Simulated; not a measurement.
## A series in volume per atom on YSb

Plane-wave density functional theory, PAW datasets, Gaussian smearing 0.05 eV: one cell in which all forces lie under 0.002 eV/angstrom; stress (xx yy zz yz xz xy) and pressure positive in compression; site moments are of spin alone; formation energy from the elements run alike, uncorrected. The results are calculated, by an electronic-structure code.

Cell of the first row (space group Fm-3m, No. 225):
```
CELL_PARAMETERS angstrom
0.00000 3.04320 3.04320
3.04320 0.00000 3.04320
3.04320 3.04320 0.00000
ATOMIC_POSITIONS crystal
Y 0.50000 0.50000 0.50000
Sb 0.00000 0.00000 0.00000
```

Settings of every row: paw set soft_2; functional PBE; spin treatment none; moment partition spheres; spin axis none; wave cutoff 420 eV; k mesh 10x10x10; SCF start atoms; lower state search light; symmetry use detected.

Atom first moment, atom hubbard u: 0 on all atoms.

```csv
row,volume per atom (Å³),formation energy (eV per atom),pressure (GPa),energy above relaxed cell (meV per atom)
1,28.183,-1.1605,3.866,19.36
2,28.631,?,?,?
3,29.227,-1.1772,1.331,2.61
4,29.824,-1.1798,0.068,0
5,29.944,-1.1798,-0.171,0.03
6,30.42,-1.1779,-1.077,1.89
7,31.017,-1.172,-2.109,7.86
8,31.911,-1.1563,-3.472,23.53
9,32.806,-1.1336,-4.651,46.25
```

Question: what formation energy and pressure should row 2 give?

Worked fit of formation energy. Take u = (V_r/V)^(2/3) − 1 with V_r = 30.182 Å³ an atom, which is twice the finite (Eulerian) strain; such expansions in the strain, on which the Birch-Murnaghan equation of state is built, carry the rest volume and the bulk modulus. The shown rows have u = 0.04674, 0.02167, 0.00799, 0.00529, -0.00522, -0.01803, -0.03646, -0.05406. Least squares give formation energy = −1.17918 − 0.1768 × u + 12.331 × u² eV per atom; a straight line predicts inner rows, each left out in turn, worse (root mean square 0.0094 against 3.2e-05 eV per atom). All shown rows lie on it to the printed digit. The withheld row has u = 0.0358, so the fit gives −1.17918 − 0.1768 × (0.0358) + 12.331 × (0.0358)² = -1.1697 eV per atom.

The calculation gave -1.1697 eV per atom. The fit meets it to the printed digit.

Worked fit of pressure. Take u = (V_r/V)^(2/3) − 1 with V_r = 30.182 Å³ an atom, which is twice the finite (Eulerian) strain; such expansions in the strain, on which the Birch-Murnaghan equation of state is built, carry the rest volume and the bulk modulus. The shown rows have u = 0.04674, 0.02167, 0.00799, 0.00529, -0.00522, -0.01803, -0.03646, -0.05406. Least squares give pressure = −0.6317 + 86.014 × u + 217.37 × u² GPa; a straight line predicts inner rows, each left out in turn, worse (root mean square 0.17 against 0.0047 GPa). The rows lie off it by 0.003, -0.003, -0.001, 0.000, -0.002, 0.003, 0.007, -0.005 (root mean square 0.0036 GPa). The pressure vanishes at u = 0.0072, or V = 29.86 Å³ an atom, and there the bulk modulus at fixed shape and fractions is B = −V dP/dV = (2/3)(1 + u) dP/du = 59.9 GPa. The withheld row has u = 0.0358, so the fit gives −0.6317 + 86.014 × (0.0358) + 217.37 × (0.0358)² = 2.726 GPa.

The calculation gave 2.725 GPa. The fit lies 0.001 GPa (0.012 % of the column's range) above it, one unit of the last digit.

The other values of row 2: energy above relaxed cell 10.16 meV per atom.

Run times: 9 timed runs behind this (PBE single point; inputs of 2 atoms) needed 1.3 to 2.1 s of wall time each (median 1.6 s), on 2 threads of Arm Neoverse V1. Launch command: `dft run input.yaml --threads 2 --pin off --max-ram 2662MiB --backend cpu --events-out ev --progress --plain --runs-dir out`. The hosts were shared with other jobs. The program was a development build.
